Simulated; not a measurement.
The guess for Si₆C was proposed by analogy with related compounds (I4_1/amd, No. 141). Its size is a guess.

```xyz
14
Lattice="-1.7800 1.7800 17.5000 1.7800 -1.7800 17.5000 1.7800 1.7800 -17.5000" Properties=species:S:1:pos:R:3 pbc="T T T"
Si    0.0000    1.7800   13.7500
Si    0.0000    0.0000   15.0000
Si    0.0000    0.0000   30.0000
Si    1.7800    0.0000   11.2500
Si    1.7800    0.0000   16.2500
Si    1.7800    0.0000    1.2500
Si    0.0000    1.7800    3.7500
Si    0.0000    0.0000   20.0000
Si    0.0000    0.0000    5.0000
Si    1.7800    0.0000    6.2500
Si    0.0000    0.0000   25.0000
Si    0.0000    0.0000   10.0000
C     0.0000    0.0000    0.0000
C     0.0000    1.7800    8.7500
```

These are results of DFT PBE, scalar-relativistic, plane waves, PAW, not measurements. Cutoff 420 eV, Gaussian smearing, Γ-centred meshes. Cell and atoms relax first on a coarse mesh, the cell is then made exact in the group found at 0.06 to 0.08 Å, and last on a converged mesh; the steps can't lower the symmetry of their start. No spin polarisation.

A guess keeps its type if space group and coordination stay and the shape of the cell changes little (axis ratios within about 15 %, angles within 6°); the volume may change.

**Question.** Does it keep its structure type, or change into something else?

**Answer.** It keeps its type. The symmetry stays I4_1/amd (No. 141). The volume per atom grows by 8.6 %, from 15.8 to 17.2 Å³. The shortest distance goes from 2.18 Å (Si–C and Si–Si) to 2.07 Å (Si–C). The ratio c/a of the conventional cell changes by a factor of 1.02. Counting neighbours within 15 % of an atom's shortest distance, the start has C 4, Si 4 and the end C 4, Si 4.

The last run used a 12×12×12 mesh for its 14-atom cell and Gaussian smearing of 0.10 eV. A structure relaxed within its symmetry needn't be a true minimum. Another cell of the same search, in R-3, lies 31 meV/atom lower, so this cell isn't the stable form at this level.

Wall times with 14 atoms in the input, where recorded: PBE single point (2 runs), 46 to 51 s each; PBE cell relaxation (3 runs), 30 s to 5.2 min each. They ran on one thread of Intel Xeon 6975P-C (Granite Rapids). Launch command: `dft run input.yaml --threads 1 --pin off --max-ram 2560MiB --backend cpu --events-out ev --progress --plain --runs-dir out`. This isn't a like-for-like benchmark. The hosts were shared, so the times are rough. The program was a development build.
